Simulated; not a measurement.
**RbNbF₆: reading a single point**

```
CELL_PARAMETERS angstrom
3.93092 2.26952 2.71923
-3.93092 2.26952 2.71923
0.00000 -4.53904 2.71923
ATOMIC_POSITIONS crystal
Rb 0.00000 0.00000 0.00000
F 0.20800 0.58090 0.30680
F 0.30680 0.20800 0.58090
F 0.58090 0.30680 0.20800
F 0.79200 0.41910 0.69320
F 0.69320 0.79200 0.41910
F 0.41910 0.69320 0.79200
Nb 0.50000 0.50000 0.50000
```

Single point with r2SCAN, no spin polarisation. Cutoff 500 eV, PAW datasets, 5×5×5 Γ-centred k mesh, fermi-dirac filling (width 0.1 eV).

Task: Describe some of the short contacts.

Result: F–Nb at 1.88 Å: least valence density 1.05 e/Å³ and ELF 0.23 there. Rb–F at 3.11 Å: least valence density 0.05 e/Å³ and ELF 0.01 there, a closed-shell (ionic or weak) contact. These are pseudo-fields; inside the PAW spheres they differ from the all-electron ones.

Task: Metal or insulator? Give the gap.

Result: The gap is 6.59 eV, indirect (the least direct gap found is 6.64 eV). A semilocal functional usually gives too small a gap.

Task: Which orbitals make up the band edges?

Result: Within 0.7 eV of the edges, the states project mainly on F p (99 %) below the gap and on Nb d (69 %) and F p (24 %) above it.

Task: How is the charge shared?

Result: Bader charges in e: Rb +0.95, Nb +3.18, F -0.69. In the mean Nb gives up most and F takes most.

Task: Is it stable against the elements?

Result: -3.39 eV an atom against the elements' usual phases (free molecules for gases, crystals otherwise, with no correction for O₂ or N₂), so it is bound against them; other compounds may still compete. Relaxing would lower it.

Task: What does the stress say?

Result: The pressure is 3.1 GPa (compression positive), so with the atoms held at these fractions the cell would first expand; the forces are large, so a full relaxation may end otherwise.

Task: Which atom feels the largest force, and which way?

Result: The largest is on F2 (and as large on other atoms): 1.12 eV/Å, components (-0.87, 0.27, -0.66). It makes 178° with the line to a nearest neighbour, Nb8 at 1.87 Å, pointing away from it.

Origin: a known structure type with other elements, at an estimated volume, so it need not be a known compound.

Timing: the run behind this (8 atoms in its input) took 57 s on one thread (processor not recorded). The program was a development build.
